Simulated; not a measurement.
## LaN, a slab in vacuum

```xyz
10
Lattice="3.7452 0.0000 0.0000 -1.8194 3.2469 0.0000 0.0000 0.0000 27.0753" Properties=species:S:1:pos:R:3 pbc="T T T"
N    -0.4161    2.5767    2.3417
N     3.1996    0.4798    5.1975
N     1.3989    1.1838    8.2938
N    -0.5356    2.2674   11.1697
N     3.1393    0.1104   14.7027
La    3.5376    0.2778    0.7857
La    1.8204    1.6429    3.7114
La   -0.3260    2.3404    6.7294
La    1.3538    3.1227   10.0343
La    1.2120    1.2329   12.7124
```

Method: PBE, no spin polarisation; PAW, plane waves to 420 eV, 6×6×1 Γ-centred mesh, methfessel-paxton occupations (width 0.1444 eV), atoms fixed.

- Forces: The largest is on La10: 4.22 eV/Å, components (-0.04, -0.30, 4.21). It makes 129° with the line to a nearest neighbour, N4 at 2.55 Å.
- Formation energy: -0.46 eV an atom against the elements' usual phases (free molecules for gases, crystals otherwise, with no correction for O₂ or N₂), so it is bound against them; other compounds may still compete. Relaxing would lower it.
- Contacts: N–La at 2.24 Å: least valence density 0.64 e/Å³ and ELF 0.30 there. Both are smooth PAW fields, read partly inside the augmentation spheres.
- Electronic structure: It is a metal, with about 10 states/eV a cell as the mean within 0.25 eV of the Fermi level, mostly N p (62 %) and La d (25 %).

Origin: a slab in vacuum, so it need not be a known compound. Caveats: the exchange-correlation potential is rough where the density is thin; many states at the Fermi level without spin polarisation, so a magnetic state may lie lower; the k mesh is coarse if the cell is a metal; atoms or cell far from equilibrium; stress is the mean over slab and vacuum; f levels without a U or exact exchange are poorly placed.

Time and hardware: the run behind this (10 atoms in its input) took 61 s on 2 threads (processor not recorded). The program was a development build.
